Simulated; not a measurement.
# TeO$_{2}$: from a first guess to the relaxed fluorite type

First guess:

```xyz
3
Lattice="0.0000 2.5553 2.5553 2.5553 0.0000 2.5553 2.5553 2.5553 0.0000" Properties=species:S:1:pos:R:3 pbc="T T T"
Te    0.0000    0.0000    0.0000
O     1.2777    1.2777    1.2777
O     3.8330    3.8330    3.8330
```

Method: DFT, PBE, PAW with the program's default frozen-core files, scalar-relativistic.

Cell and atoms relax within the symmetry of the start on a 11×11×11 k mesh with 0.05 eV Fermi–Dirac smearing.

The start is built from a prototype, known or not as a phase of this compound; the cutoff is 420 eV.

No spin–orbit coupling, which matters for the heavy atoms here.

(1) What is the pressure of the first guess?

(2) What does it relax to?

(3) How much energy does the relaxation release?

Results:

(1) 35.8 GPa.

(2) a = 5.386 Å, b = 5.386 Å, c = 5.386 Å, α = 90.00°, β = 90.00°, γ = 90.00° (conventional cell), 13.02 Å³ per atom:
```cif
data_structure
_symmetry_space_group_name_H-M 'Fm-3m'
_symmetry_Int_Tables_number 225
_cell_length_a 5.3856
_cell_length_b 5.3856
_cell_length_c 5.3856
_cell_angle_alpha 90.000
_cell_angle_beta 90.000
_cell_angle_gamma 90.000
_cell_volume 156.21
loop_
_atom_site_label
_atom_site_type_symbol
_atom_site_symmetry_multiplicity
_atom_site_Wyckoff_symbol
_atom_site_fract_x
_atom_site_fract_y
_atom_site_fract_z
_atom_site_occupancy
Te1 Te 4 a 0.00000 0.00000 0.00000 1
O1 O 8 c 0.25000 0.75000 0.75000 1
```

(3) 184 meV/atom.

Timing: the run behind this (3 atoms in its input) took 12 s of wall time on one thread of Arm Neoverse V2, with a peak memory of 0.33 GiB. Launch command: `dft run input.yaml --threads 1 --pin off --max-ram 4096MiB --backend cpu --events-out ev --progress --plain --runs-dir out`. The host was shared with other jobs. The program was a development build.
